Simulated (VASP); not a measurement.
HPbNO4:

```xyz
7
Lattice="-2.3340 2.3340 3.6127 2.3340 -2.3340 3.6127 2.3340 2.3340 -3.6127" Properties=species:S:1:pos:R:3 pbc="T T T"
H     0.0000    2.3340    1.8063
Pb    0.0000    0.0000    3.6127
N     0.0000    0.0000    0.0000
O     1.2599    0.7212    0.9285
O     0.7212    3.4081   -0.9285
O     1.0741    1.6128    4.5411
O     1.6128   -1.0741    2.6842
```

The cell was built by a generator and needn't be a form met in nature.

| Property | Result |
| --- | --- |
| Program | VASP 6.6.1 |
| Task | relaxation of cell and atoms |
| Functional | PBE |
| Potentials or basis | VASP PAW PBE potentials, release 64 (H, Pb_d, N, O) |
| Cutoff | 520 eV |
| k mesh | 5 × 5 × 5 |
| Occupations | gaussian, width 0.15 eV |
| Spin | no spin polarisation |

At the start: pressure -1.1 GPa; volume 11.25 Å³/atom.

Task: Where does the relaxation end?

Result: Over 23 steps the energy falls by 971.8 meV/atom and the volume is 11.01 Å³/atom (-2.1 %); space group I-4 (No. 82, to 0.05 Å).

The path:
```
step  energy change (eV)  largest force (eV/Å)  pressure (GPa)  volume (Å³)
   1              0.0000                2.7302           -1.08        78.72
   2             -1.9166                4.5297           -3.84        77.86
   3             -4.1927                5.0949           14.96        75.40
   4             -4.6413                2.5546           -1.04        76.61
   5             -5.0061                1.2624            2.59        76.19
   6             -5.0248                1.1969            3.90        76.07
   7             -5.4017                3.5551           10.24        79.34
   8             -5.4588                2.5600            8.13        78.54
   9             -5.9078                1.2820            0.52        82.30
  10             -5.9890                0.8773           -3.28        84.43
  11             -5.9905                0.8587           -3.66        84.67
  12             -6.0790                0.7813           -3.61        83.79
  13             -6.2948                0.7752           -3.40        81.19
  14             -6.4119                1.5388           -1.19        76.12
  15             -6.4316                1.2321           -2.16        77.69
  16             -6.5261                0.9181            0.49        76.33
  17             -6.6008                0.4956            5.74        73.77
  18             -6.6867                0.4069            4.14        74.60
  19             -6.7907                0.3501           -0.69        77.09
  20             -6.7911                0.3303           -0.41        76.92
  21             -6.7999                0.1348            0.48        76.83
  22             -6.8001                0.1490            0.57        76.81
  23             -6.8029                0.0374            0.06        77.09
```

Final structure:
```
H Pb N O
1.0
    -2.44691    2.44691    3.21899
     2.44691   -2.44691    3.21899
     2.44691    2.44691   -3.21899
H Pb N O
1 1 1 4
Cartesian
  0.0000 2.4469 1.6095
  0.0000 0.0000 3.2190
  2.4469 -2.4469 3.2190
  0.5016 1.0288 0.8202
  -1.4181 1.9453 2.3988
  -0.5016 3.8650 0.8202
  1.4181 2.9485 2.3988
```

Run time: the PBE cell relaxation behind this (7 atoms in its input) took 11 min of wall time on one MPI rank of Intel Xeon Platinum 8175M (Skylake/Cascade Lake). Launch command: `mpirun -np 1 vasp_std > vasp.out`. The host was shared with other jobs, which can slow a run.
